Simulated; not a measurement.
Runs of the program on PtS. It takes space group Fm-3m (No. 225, cubic). The conventional cell has a = 5.335 Å, b = 5.335 Å, c = 5.335 Å, α = 90.00°, β = 90.00°, γ = 90.00°. Around Pt (site symmetry m-3m) lie 6 S at 2.67 Å. S (site symmetry m-3m) has 6 Pt at 2.67 Å as nearest neighbours. The cell comes from a database or a generator and needn't be the stable form of this composition.

| level | gap on the mesh (eV) | pressure (GPa) | relaxed volume (Å³/atom) |
| --- | --- | --- | --- |
| PBE | none | 0.0 | (a) |
| RPBE | none | 0.0 | 16.47 |
| revPBE | none | 0.0 | 16.36 |
| BLYP | none | 0.0 | 17.38 |

Alike in all rows: task relaxation of cell and atoms; potentials or basis built-in PAW; no spin polarisation; cell relaxed; k mesh 9 × 9 × 9; cutoff (eV) 420; smearing fermi-dirac 0.05 eV.

Problem. Fill in the values left out.

Solution. (a) 16.12.

Caveats: the plane-wave basis is chosen anew once the cell has moved, so the energies of steps on either side of that aren't comparable; the PAW data sets come from PBE, with cores solved anew for the run's functional, which leaves a small shift of forces and pressure (some runs); the volume moved by over 15 % (some runs).

A k mesh can miss the band edges, and the runs leave out spin-orbit coupling on Pt.

A gap of «none» marks a metal or a gap under the smearing width.

Wall time of the runs with 2 atoms in the input: RPBE cell relaxation, 3.6 s; revPBE cell relaxation, 4 s; PBE cell relaxation, 4.1 s; BLYP cell relaxation, 4.5 s. They ran on 2 threads of AMD EPYC 7R43 (Zen 3). Each time covers all that its run computed. The hosts were shared with other jobs. The program was a development build.
